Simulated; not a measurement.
Input

```yaml
crystal:
  lattice:
    - [-2.6760079902, 2.6760079902, 2.6760079902]
    - [2.6760079902, -2.6760079902, 2.6760079902]
    - [2.6760079902, 2.6760079902, -2.6760079902]
  atoms:
    - { symbol: Rb, position: [0.0, 0.0, 0.0] }
hamiltonian:
  xc: pbesol
  pseudopotentials:
    kind: paw
    paw:
      Rb: "pseudopotentials/Rb.paw"
basis:
  ecutwfc: 420
  fft_grid_basis: typed
kpoints:
  mp_grid: { grid: [13, 13, 13], shift: [0, 0, 0] }
magnetization:
  spin_polarized: false
scf:
  occupations: { method: fermi_dirac, width: 0.1 }
output:
  stress: true
```

Output

```
Warning: the record states the generating functional pbe (its physics header spells it `PBE`), which answers neither for hamiltonian.xc's functional nor for the pbesol family's — results may be inconsistent (PPs are generated against a specific XC)
Engine: dft, x86_64-unknown-linux-gnu
Pseudopotentials: kind: paw
Pseudopotential: Rb, paw, valence charge 9, recommended cutoff 420 eV (normal) 
Functional definition: PBEsol
  exchange = pbesol_x
  correlation = pbesol_c
Crystal: 1 atoms, lattice volume = 76.652 Å³
Basis set: ecut = 420 eV, 1481 PW (Γ)
Bands: 9, of which v1, the nominal top of the filled ones, is band 5 counted from 1 (4 counted from 0)
Symmetry: 48 space group operations
Space group: Im-3m (ITA 229), of the structure as read, at distance tolerance 4.2e-5 Å
k-points: 84 of 2197
Non-local potential: Rb, projectors of the file, l = 0: 3, l = 1: 2, l = 2: 2
PAW form: soft (Blöchl's): semilocal exchange-correlation on the pseudo side does not see the compensation charge
PAW frozen core: Rb, regenerated for the run's functional, and the local potential with it (the file was generated under x = pbe(κ = 0.804, μ = 0.2195149727645171), c = pbe(β = 0.06672455060314922))
PAW one-centre angular grid: Rb, 110 points (default); XC on 64 Gauss nodes
Initial density: superposition of atomic densities (neutral atoms: chi_scale 0, normalization atom), corrected by the library's trained network
Initial wavefunctions: pseudopotential atomic-orbital guess
Functional: x = pbesol(κ = 0.804, μ = 0.12345679012345678), c = pbesol(β = 0.046)
SCF iter   1: F=—  HF=-3216.994713 eV  |F-HF|=—  |Δ(HF+E_count)|=         —  Δρ=6.50e-4  dr2=1.10e-4  ethr=1.77e-3  ⟨swp⟩=6.8  Hψ=6312  notcnv=0
SCF iter   2: F=—  HF=-3216.995149 eV  |F-HF|=—  |Δ(HF+E_count)|=   4.36e-4  Δρ=2.98e-4  dr2=2.42e-5  ethr=1.22e-6  ⟨swp⟩=3.4  Hψ=2072  notcnv=0
SCF iter   3: F=—  HF=-3216.995160 eV  |F-HF|=—  |Δ(HF+E_count)|=   1.09e-5  Δρ=4.77e-5  dr2=1.40e-6  ethr=2.69e-7  ⟨swp⟩=2.0  Hψ=1135  notcnv=0
SCF iter   4: F=—  HF=-3216.995160 eV  |F-HF|=—  |Δ(HF+E_count)|=   1.25e-7  Δρ=2.45e-5  dr2=5.67e-7  ethr=1.56e-8  ⟨swp⟩=1.0  Hψ=756  notcnv=0
iter 5 did not close the SCF: its close was put off for the readings that it lacked (scf_convergence_deferred on its scf_iter line)
SCF iter   5: F=-3216.995160 eV  HF=-3216.995160 eV  |F-HF|=1.56e-8  |Δ(HF+E_count)|=   3.09e-8  Δρ=5.03e-6  dr2=5.31e-8  ethr=6.29e-9  ⟨swp⟩=2.0  Hψ=1057  notcnv=0
SCF iter   6: F=-3216.995160 eV  HF=-3216.995160 eV  |F-HF|=3.97e-10  |Δ(HF+E_count)|=   6.06e-9  Δρ=2.15e-6  dr2=4.05e-9  ethr=5.90e-10  ⟨swp⟩=3.0  Hψ=2688  notcnv=0
SCF 1 converged in 6 iterations: F = -3216.995160 eV  dr2 = 4.05e-9
SCF converged after 6 iterations
Free energy (F): -3216.995160 eV
Harris-Foulkes:  -3216.995160 eV  (|F-HF|=3.97e-10)
Internal energy: -3216.966697 eV  (E = F + TS)
E sigma→0 (E₀):  -3216.980929 eV
Entropy (-TS):   -0.028463 eV (-28.463 meV/atom)
Fermi energy:    2.647631 eV
--- Per-component energies (eV) ---
  E_band       = -111.706865
  E_kinetic    = 191.167934
  E_local      = -674.002757  (includes V_loc(G=0)·N_el)
  E_nonlocal   = 175.284452
  E_hartree    = 184.278072
  E_xc         = -127.967935
  E_vxc        = -134.562561  (∫ρ·V_xc dr)
  E_paw        = -2569.298870  (= ΣΔE_a)
  E_vpaw       = -38.151361  (= ΣTr[D̂ρ^β])
  E_aug_tail   = -0.000001  (compensation charges beyond the density's cutoff)
  E_ewald      = -396.551263
  E_core_change = 0.123671  (= ΣΔE_core)
  E_smearing   = -0.028463  (= −TS)
  E_closure    = -0.000000  (closes the sum)
  Σ components = -3216.995160   (vs F -3216.995160, Δ=0.00e0)
--- Stress (GPa, compression-positive) ---
        0.436145      -0.000000      -0.000000
        0.000000       0.436145       0.000000
        0.000000       0.000000       0.436145
  P = ⅓ Tr σ = 0.4361 GPa (4.361 kbar)
```

Run time: a run of the PBEsol equation of state behind this took 1.6 s (wall time) on 4 threads (processor not recorded). The program was a development build.
